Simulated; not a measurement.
Method: DFT PBE, scalar-relativistic, plane waves, PAW. Plane waves to 420 eV, a 16×16×16 mesh through Γ for the 6-atom cell and 0.02 eV Gaussian smearing; no spin polarisation.

Energies over the elements count from the elements' standard structures at the same level (N₂ as a molecule), with no fitted energy shifts.

Problem. Propose a candidate for a tetragonal semiconductor made of Ga, In and N, with a gap near 0.5 eV, a formation energy near −0.21 eV/atom and a density near 6.26 g/cm³, in a cell of 6 atoms.

Solution. InGa₂N₃, space group I-4m2 (No. 119). In is surrounded by 4 N at 2.16 Å; around Ga lie 4 N at 1.98–1.99 Å; around N on a site of symmetry -4m2 lie 4 Ga at 1.99 Å; N on a site of symmetry 2mm has 2 Ga at 1.98 Å and 2 In at 2.16 Å.

```cif
data_structure
_symmetry_space_group_name_H-M 'I-4m2'
_symmetry_Int_Tables_number 119
_cell_length_a 3.3214
_cell_length_b 3.3214
_cell_length_c 14.2406
_cell_angle_alpha 90.000
_cell_angle_beta 90.000
_cell_angle_gamma 90.000
_cell_volume 157.10
loop_
_atom_site_label
_atom_site_type_symbol
_atom_site_symmetry_multiplicity
_atom_site_Wyckoff_symbol
_atom_site_fract_x
_atom_site_fract_y
_atom_site_fract_z
_atom_site_occupancy
In1 In 2 a 0.00000 0.00000 0.00000 1
Ga1 Ga 4 e 0.50000 0.50000 0.17283 1
N1 N 2 d 0.50000 0.00000 0.25000 1
N2 N 4 f 0.00000 0.50000 0.40346 1
```

The volume per atom is 13.09 Å³, the density is 6.26 g/cm³ and the formation energy is −0.208 eV/atom. The gap on the 16×16×16 mesh of the 6-atom cell is 0.54 eV.

The cell was found from a structure generator's guess, not taken from experiment. The answer needn't be unique; the calculation gave this one.

Kohn–Sham gaps at this level usually fall short of measured ones. A later test with randomly moved atoms came back to the same energy, though modes that don't fit the test's cell weren't probed.

Wall time of the runs with 6 atoms in the input, where recorded: PBE single point, 3.9 s; PBE cell relaxation, 36 s. They ran on 4 threads of Intel Xeon Platinum 8375C (Ice Lake). Launch command: `dft run input.yaml --threads 4 --pin off --max-ram 8192MiB --backend cpu --events-out ev --progress --plain --runs-dir out`. Each time covers all that its run computed. The hosts were shared, and the program was a development build.
